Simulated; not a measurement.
Level of theory: DFT PBE, scalar-relativistic, plane waves, PAW. Cutoff 420 eV, Γ-centred meshes of about 0.25 Å⁻¹ or finer for metals and 0.3 Å⁻¹ for insulators (2π included), Gaussian smearing. No spin polarisation.

Temperature and zero-point effects are left out.

Compare these two cells of Ti2Te2Mo, each relaxed at this level.

A.

```
Ti Te Mo
1.0
    -1.73042    1.73042    9.35584
     1.73042   -1.73042    9.35584
     1.73042    1.73042   -9.35584
Ti Te Mo
2 2 1
Direct
  0.42334 0.42334 0.00000
  0.57666 0.57666 0.00000
  0.84614 0.84614 0.00000
  0.15386 0.15386 0.00000
  0.00000 0.00000 0.00000
```

B.

```
Ti Te Mo
1.0
     4.12877    0.00000    0.00000
     0.00000    4.12877    0.00000
     0.00000    0.00000    6.59442
Ti Te Mo
2 2 1
Direct
  0.50000 0.00000 0.87015
  0.00000 0.50000 0.87015
  0.50000 0.50000 0.57264
  0.00000 0.00000 0.17578
  0.50000 0.50000 0.12857
```

Question: Which would you expect to be lower, and how large is the difference?

Answer: A is lower, by 275 meV/atom. A has space group I4/mmm (No. 139), 22.4 Å³/atom and no gap on its mesh; B has space group P4mm (No. 99), 22.5 Å³/atom and no gap. Counting Te atoms around Mo and Ti (those within 1.25 times the shortest such distance or 1.15 times the sum of covalent radii, 1.27 where that leaves under three), A has Ti 4, Mo 2 and B has Ti 4, Mo 5. In A, Ti is surrounded by 4 Mo at 2.84 Å, 4 Te at 2.84 Å, 1 Ti at 2.87 Å and 4 Ti at 3.46 Å; around Te lie 4 Ti at 2.84 Å, 1 Mo at 2.88 Å and 4 Te at 3.46 Å; around Mo lie 8 Ti at 2.84 Å, 2 Te at 2.88 Å and 4 Mo at 3.46 Å. In B, Ti is surrounded by 2 Mo at 2.68 Å, 4 Te at 2.85–2.89 Å and 4 Ti at 2.92 Å; around Te on its first site lie 4 Ti at 2.85 Å and 1 Mo at 2.93 Å; Mo has 4 Ti at 2.68 Å and 5 Te at 2.93–2.94 Å; 1 more site not described. Both come from trial cells of a structure search.

These runs have no spin–orbit coupling, which can matter for Te. Trial moments fell under 0.15 μB along the way in I4/mmm and P4mm; another start might hold them. With atoms moved at random, A came back. B had no clear such test and can be a saddle point.

Wall times, where recorded: PBE single point (2 runs, 5 atoms), 16 to 34 s each on one thread; PBE cell relaxation (2 runs, 5 atoms), 79 s to 2 min each on one thread; PBE phonon run, 8.1 min on 3 threads. They ran on Intel Xeon 6975P-C (Granite Rapids). Launch command of the longest: `dft run input.yaml --threads 3 --pin off --max-ram 7680MiB --backend cpu --events-out ev --progress --plain --runs-dir out`. The times give a sense of scale, and aren't a controlled comparison. The hosts were shared, so the times are rough. The program was a development build.
